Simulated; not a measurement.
Relaxing SrY₃

The calculation used DFT PBE, scalar-relativistic, plane waves, PAW. Cutoff 420 eV, Γ-centred k mesh, Gaussian smearing, no spin polarisation in the final step.

SrY₃ was placed on the BiF3 (D0_3) structure type (Fm-3m, No. 225), with Sr in place of Bi, Y in place of F, at a guessed volume.

```
Sr Y
1.0
     0.00000    4.00815    4.00815
     4.00815    0.00000    4.00815
     4.00815    4.00815    0.00000
Sr Y
1 3
Direct
  0.00000 0.00000 0.00000
  0.50000 0.50000 0.50000
  0.25000 0.25000 0.25000
  0.75000 0.75000 0.75000
```

Cell and atoms relax at zero pressure; the relaxation can't lower the symmetry of the start. After a coarse first stage the cell is made exact in the group found at 0.06 Å.

The zero of energy is the elements' standard structures at the same level; no fitted shifts are applied.

Problem. Describe the relaxed structure.

Solution. It keeps Fm-3m (No. 225). The result has the BiF3 (D0_3) structure. Conventional cell: a = 8.330 Å. Sr has 8 Y at 3.61 Å and 6 Y at 4.16 Å; Y on Wyckoff site b (1 atom of the primitive cell) has 8 Y at 3.61 Å and 6 Sr at 4.16 Å; around Y on Wyckoff site c (2 atoms of the primitive cell) lie 4 Sr at 3.61 Å, 4 Y at 3.61 Å and 6 Y at 4.16 Å.

```xyz
4
Lattice="0.0000 4.1648 4.1648 4.1648 0.0000 4.1648 4.1648 4.1648 0.0000" Properties=species:S:1:pos:R:3 pbc="T T T"
Sr    0.0000    0.0000    0.0000
Y     4.1648    4.1648    4.1648
Y     2.0824    2.0824    2.0824
Y     6.2472    6.2472    6.2472
```

Problem. What are its volume, energy, density and gap?

Solution. The volume per atom is 36.12 Å³ and the density is 4.07 g/cm³. The energy over the elements is 0.25 eV/atom and the gap on the 10×10×10 mesh is 0 eV (a metal).

The final run used a 10×10×10 mesh on its 4-atom cell and 0.10 eV smearing. For metals, differences of a few meV/atom aren't resolved. A structure relaxed within its symmetry needn't be a true minimum. The steps took of the order of 40 core-seconds in all.

Cost: 3 runs of about 0.68 core-minutes in all, on Arm Neoverse V1 (shared hosts).